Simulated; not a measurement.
All numbers below come from DFT PBE, scalar-relativistic, plane waves, PAW. Settings: cutoff 420 eV, Γ-centred meshes spaced at most about 0.3 Å⁻¹, and about 0.25 Å⁻¹ or finer for metals (2π included), Gaussian smearing. No spin polarisation.

These are static total energies at zero pressure.

Two forms of LuIn2SiAu2 were relaxed alike.

A.

```yaml
crystal:
  lattice:
    - [2.12907, 1.22922, 9.60466]
    - [-2.12907, 1.22922, 9.60466]
    - [0.00000, -2.45843, 9.60466]
  atoms:
    - { symbol: Lu, position: [0.24692, 0.24692, 0.24692] }
    - { symbol: In, position: [0.73277, 0.73277, 0.73277] }
    - { symbol: In, position: [0.13298, 0.13298, 0.13298] }
    - { symbol: Si, position: [0.63942, 0.63942, 0.63942] }
    - { symbol: Au, position: [0.97485, 0.97485, 0.97485] }
    - { symbol: Au, position: [0.52300, 0.52300, 0.52300] }
```

B.

```yaml
crystal:
  lattice:
    - [4.13823, 0.00000, 0.00000]
    - [0.00000, 4.13823, 0.00000]
    - [0.00000, 0.00000, 7.55599]
  atoms:
    - { symbol: Lu, position: [0.50000, 0.50000, 0.00000] }
    - { symbol: In, position: [0.50000, 0.00000, 0.35705] }
    - { symbol: In, position: [0.00000, 0.50000, 0.64295] }
    - { symbol: Si, position: [0.00000, 0.00000, 0.00000] }
    - { symbol: Au, position: [0.50000, 0.00000, 0.72956] }
    - { symbol: Au, position: [0.00000, 0.50000, 0.27044] }
```

Question: Which is lower in energy, and by how much?

Answer: B is lower, by 65 meV/atom. A has space group R3m (No. 160), 25.1 Å³/atom and no gap on its mesh; B has space group P-4m2 (No. 115), 21.6 Å³/atom and no gap. Counting Au, In or Lu atoms around Si (for each partner element, those within 1.25 times its shortest distance or 1.15 times the sum of covalent radii, where it is the nearest in units of that sum or under 1.3; a plus sign parts groups by distance over the sum of covalent radii), A has Si 7 and B has Si 4+4. The denser one is the lower, and pressure would at first widen the difference. In A, Lu is surrounded by 6 Au at 2.96–3.03 Å, 3 Si at 2.99 Å and 1 In at 3.28 Å; In on its first site has 1 Si at 2.69 Å, 3 In at 3.12 Å and 3 Au at 3.60 Å; Si is surrounded by 3 Au at 2.46 Å, 1 In at 2.69 Å, 3 Lu at 2.99 Å and 1 Au at 3.35 Å; Au on its first site has 3 Si at 2.46 Å and 3 Lu at 3.03 Å; 2 more sites not described. In B, Lu is surrounded by 4 Au at 2.91 Å, 4 Si at 2.93 Å and 4 In at 3.40 Å; around In lie 1 Au at 2.81 Å, 4 Au at 3.00 Å, 2 Lu at 3.40 Å, 2 Si at 3.40 Å and 4 In at 3.64 Å; around Si lie 4 Au at 2.91 Å, 4 Lu at 2.93 Å and 4 In at 3.40 Å; Au has 1 In at 2.81 Å, 2 Lu at 2.91 Å, 2 Si at 2.91 Å and 4 In at 3.00 Å. Both come from invented guesses.

These runs have no spin–orbit coupling, which can matter for Au. Cells relaxed within their symmetry can be saddle points.
